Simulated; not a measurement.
Level of theory: DFT PBE, scalar-relativistic, plane waves, PAW. Settings: cutoff 420 eV, Γ-centred meshes spaced at most about 0.3 Å⁻¹ (2π included), Gaussian smearing. No spin polarisation.

These are static total energies at zero pressure.

Compare these two cells of PdPt3Se8, each relaxed at this level.

A.

```
Pd Pt Se
1.0
     7.50099    0.00000    0.00000
    -3.75050    6.49605    0.00000
     0.00000    0.00000    6.28236
Pd Pt Se
1 3 8
Direct
  0.00000 0.00000 0.00000
  0.00000 0.50000 0.00000
  0.50000 0.50000 0.00000
  0.50000 0.00000 0.00000
  0.33333 0.66667 0.79170
  0.33421 0.16710 0.79210
  0.83290 0.66579 0.79210
  0.83290 0.16710 0.79210
  0.16710 0.83290 0.20790
  0.16710 0.33421 0.20790
  0.66579 0.83290 0.20790
  0.66667 0.33333 0.20830
```

B.

```
Pd Pt Se
1.0
     3.75156    0.00000    0.00000
    -1.87578    3.24895    0.00000
     0.00000    0.00000   25.00145
Pd Pt Se
1 3 8
Direct
  0.00000 0.00000 0.00000
  0.00000 0.00000 0.24461
  0.00000 0.00000 0.50000
  0.00000 0.00000 0.75538
  0.33333 0.66667 0.05209
  0.33333 0.66667 0.29693
  0.33333 0.66667 0.55227
  0.33333 0.66667 0.80763
  0.66667 0.33333 0.19237
  0.66667 0.33333 0.44773
  0.66667 0.33333 0.70307
  0.66667 0.33333 0.94791
```

Task: Which arrangement of the elements on these sites is preferred, and by what margin?

Result: They are level within the accuracy (under 1 meV/atom apart). The two share one framework of sites and differ in which element sits where. A has Pd and Pt ordered on cadmium iodide sites, space group P-3m1 (No. 164), 25.5 Å³/atom and a gap of 0.48 eV on its mesh; B has Pd and Pt ordered on cadmium iodide sites, space group P-3m1 (No. 164), 25.4 Å³/atom and a gap of 0.42 eV. Counting Se atoms around Pd and Pt (those within 1.25 times the shortest such distance or 1.15 times the sum of covalent radii), A and B both have Pd 6, Pt 6. In A, around Pd lie 6 Se at 2.53 Å; around Pt lie 6 Se at 2.53 Å; Se on a site of symmetry 3m is surrounded by 3 Pt at 2.53 Å; 1 more site not described. In B, around Pd lie 6 Se at 2.53 Å; Pt on a site of symmetry 3m has 6 Se at 2.53 Å; Se on its first site is surrounded by 3 Pd at 2.53 Å; 4 more sites not described. Both come from invented guesses. Shaken at random and relaxed again, B came back.

No dispersion correction is applied, so the spacing and binding between layers, chains or molecules are poorly described (P-3m1 at 25.5 Å³/atom, P-3m1 at 25.4 Å³/atom), and this can change margins and order among such cells. These runs have no spin–orbit coupling, which can matter for Pt. Kohn–Sham gaps at this level usually fall short of measured ones. Cells without such a test can be saddle points.
